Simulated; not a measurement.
# Bi started on an O site in wurtzite ZnO, 96 atoms, charge −1

All numbers come from an electronic-structure code (PAW, plane waves, no spin–orbit coupling) at the single k point (¼, ¼, ¼) without its symmetry partners. The atoms were relaxed with PBEsol in a fixed cell; other functionals are single points on those atoms unless said otherwise. The valence top and gap of the host come from its small cell on a dense mesh, with the band extrema sought between the mesh points, lined up by the mean potential, PBEsol gap 0.70 eV, HSE06 gap 2.53 eV. The charge correction uses an assumed dielectric constant of 8.3.

Cell: a = 9.690 Å, b = 11.189 Å, c = 10.429 Å, α = 90.00°, β = 90.00°, γ = 90.00°.

Nearest atoms after relaxation, from the placed atom (for vacancies from the middle of the vacant sites): Zn at 2.49 Å, Zn at 2.50 Å, Zn at 2.51 Å, Zn at 2.53 Å, O at 3.27 Å, Zn at 3.29 Å, O at 3.31 Å, O at 3.31 Å.

Chemical potentials μ are those of reference phases of the elements at zero temperature by the same functional (the usual solids, diamond for C, grey Sn, and the molecules H2, N2, O2, F2, Cl2, Br2 and S8).

| functional | E(defect) − E(host) − Σ nμ + q·E_VBM (eV) | monopole (eV) | alignment (eV) | formation energy at E_F = VBM (eV) | moment (μB) | wall time, shared host |
| --- | --- | --- | --- | --- | --- | --- |
| PBEsol | 8.73 | 0.24 | -0.20 | 8.77 | 0 (no spin) | 7.8 s on NVIDIA GB200 (relaxation) |
| HSE06 | 10.84 | 0.24 | -0.17 | 10.91 | 0 (no spin) | 39 s on NVIDIA GB200 |

HSE06 one-electron levels near the gap (the ten most localised at most), from the host's valence top, not corrected for the charge's images:

```csv
level (eV),spin,filling,atoms sharing it,element of the atom with most weight
-0.28,both,2.00,69.0,spread
-0.26,both,2.00,62.6,spread
-0.23,both,2.00,67.3,spread
-0.08,both,2.00,71.3,spread
-0.01,both,2.00,66.1,spread
2.01,both,2.00,7.2,Bi
2.09,both,2.00,6.2,Bi
2.27,both,2.00,6.4,Bi
```

The charge may sit partly in a band of the host, at the cell's one k point and not at the band edge; then the formation energy is too high and the charge correction doesn't apply as it stands.

All elements are taken at their own reference at once; growth conditions shift these energies, within the limits that competing phases set.

One k point and a cell of this size can leave errors of several tenths of an eV in such numbers.
